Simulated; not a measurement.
Theory: DFT PBE, scalar-relativistic, plane waves, PAW. Settings: cutoff 420 eV, Γ-centred meshes spaced at most about 0.3 Å⁻¹, and about 0.25 Å⁻¹ or finer for metals (2π included), Gaussian smearing. No spin polarisation.

Temperature and zero-point effects are left out.

Question: Order these relaxed structures of TlSnH3 by energy, lowest first, with the energy over the lowest of them.
1.

```xyz
10
Lattice="0.0000 4.3454 4.3454 4.3454 0.0000 4.3454 4.3454 4.3454 0.0000" Properties=species:S:1:pos:R:3 pbc="T T T"
Tl    0.0000    0.0000    0.0000
Tl    2.1727    2.1727    2.1727
Sn    6.5182    6.5182    6.5182
Sn    4.3454    4.3454    4.3454
H     8.4354    6.5182    6.5182
H     4.6009    6.5182    6.5182
H     6.5182    4.6009    6.5182
H     6.5182    8.4354    6.5182
H     6.5182    6.5182    4.6009
H     6.5182    6.5182    8.4354
```

2.

```xyz
5
Lattice="4.2195 0.0000 0.0000 0.0000 4.2195 0.0000 0.0000 0.0000 4.2195" Properties=species:S:1:pos:R:3 pbc="T T T"
Tl    2.1097    2.1097    2.1097
Sn    0.0000    0.0000    0.0000
H     2.1097    0.0000    2.1097
H     0.0000    2.1097    2.1097
H     2.1097    2.1097    0.0000
```

3.

```xyz
10
Lattice="4.6648 0.0000 0.0000 0.0000 4.6648 0.0000 0.0000 0.0000 7.3735" Properties=species:S:1:pos:R:3 pbc="T T T"
Tl    2.3324    2.3324    5.7123
Tl    2.3324    2.3324    1.6612
Sn    0.0000    0.0000    1.5431
Sn    0.0000    0.0000    5.8304
H     1.9542    0.0000    3.6867
H     2.7106    0.0000    3.6867
H     0.0000    1.9542    3.6867
H     0.0000    2.7106    3.6867
H     2.3324    2.3324    3.6867
H     0.0000    0.0000    3.6867
```

Answer: 3 (0 meV/atom), 1 (184 meV/atom), 2 (405 meV/atom). Forms: cell 3 P4/mmm; cell 1 F-43m; cell 2 cubic perovskite type, Pm-3m. Counting H atoms around Sn and Tl (those within 1.25 times the shortest such distance or 1.15 times the sum of covalent radii; the shortest distance is added where it exceeds 1.18 times the sum of covalent radii; a slash parts the counts of unlike sites): cell 3 has Tl 1, Sn 1; cell 1 has Tl 6/12 from 3.1 Å, Sn 6/12 from 3.1 Å; cell 2 has Tl 6, Sn 12 from 3.0 Å. Cell 3 holds H–H pairs as short as in free H₂ molecules (shortest 0.76 Å) (bonds between like non-metal atoms; other contacts aren't counted). All come from invented guesses. Even the lowest of the cells shown lies +0.33 eV/atom against the elements.

These runs have no spin–orbit coupling, which can matter for Tl. With hydrogen, zero-point motion can shift such differences by 10 meV/atom or more. Cells relaxed within their symmetry can be saddle points. Some structure types and database cells were kept out of the candidates from the start, so a known form may be missing.
